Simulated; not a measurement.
# InSb (zincblende type): a single-point run

Aim: a sound single-point run of InSb (zincblende type). The structure is shown as the input types it.

Computed with an electronic-structure code (DFT, PBE, all-electron LAPW, scalar-relativistic, unless a step's input says otherwise).

1 further run of the same task is left out (set aside as unsound or not needed).

### 1 The system as given

Symmetry: Cm, No. 8, monoclinic system. Conventional cell: a = 4.302 Å, b = 2.484 Å, c = 2.484 Å, α = 90.00°, β = 125.26°, γ = 90.00°. In (site symmetry m) has 4 Sb at 1.50 to 1.54 Å as nearest neighbours. Sb (site symmetry m) is surrounded by 4 In at 1.50 to 1.54 Å.

Cell or atoms stand a little off a more symmetric structure (F-43m at a tolerance of 0.3 Å), so results at this geometry aren't those of that ideal crystal.

As a file:

```cif
data_structure
_symmetry_space_group_name_H-M 'P 1'
_symmetry_Int_Tables_number 1
_cell_length_a 2.4837
_cell_length_b 2.4837
_cell_length_c 2.4837
_cell_angle_alpha 60.000
_cell_angle_beta 60.000
_cell_angle_gamma 60.000
_cell_volume 10.83
loop_
_atom_site_label
_atom_site_type_symbol
_atom_site_fract_x
_atom_site_fract_y
_atom_site_fract_z
_atom_site_occupancy
In1 In 0.00000 0.00000 0.00000 1
Sb1 Sb 0.25000 0.25000 0.26065 1
```

### 2 Running it

input.yaml

```yaml
crystal:
  lattice:
    - [0.0, 1.75620724, 1.75620724]
    - [1.75620724, 0.0, 1.75620724]
    - [1.75620724, 1.75620724, 0.0]
  atoms:
    - { symbol: In, position: [0.0, 0.0, 0.0] }
    - { symbol: Sb, position: [0.25, 0.25, 0.2606531009] }
kpoints:
  mp_grid: { grid: [9, 9, 9] }
scf:
  occupations: { method: fermi_dirac, width: 0.05 }
  max_iter: 100
hamiltonian:
  xc: pbe
  pseudopotentials: { kind: all_electron, lapw: { basis_error: 0.0005 } }
output:
  forces: true
  stress: true
  eigenvalues: true
```

Started as:

```sh
> dft run input.yaml --threads 1 --pin off --max-ram 2048MiB --backend cpu --events-out ev --progress --plain --runs-dir out
```

What happens when this is run?

This run ends as converged. It gives a pressure of 4736 GPa and a largest force of 11.0 eV/Å, which is large; a structure far from rest gives such values too, whatever the setting.

A unit slip has squeezed all distances to about half. The shortest distance in the input is 1.50 Å, between atoms 1 (In) and 2 (Sb).

What to do: give the lengths in the unit that the input reads.

Of two timed runs behind this (inputs of 2 atoms), the shorter took 2.2 min of wall time and the longer 5.9 min, on one thread (processor not recorded). The program was a development build.
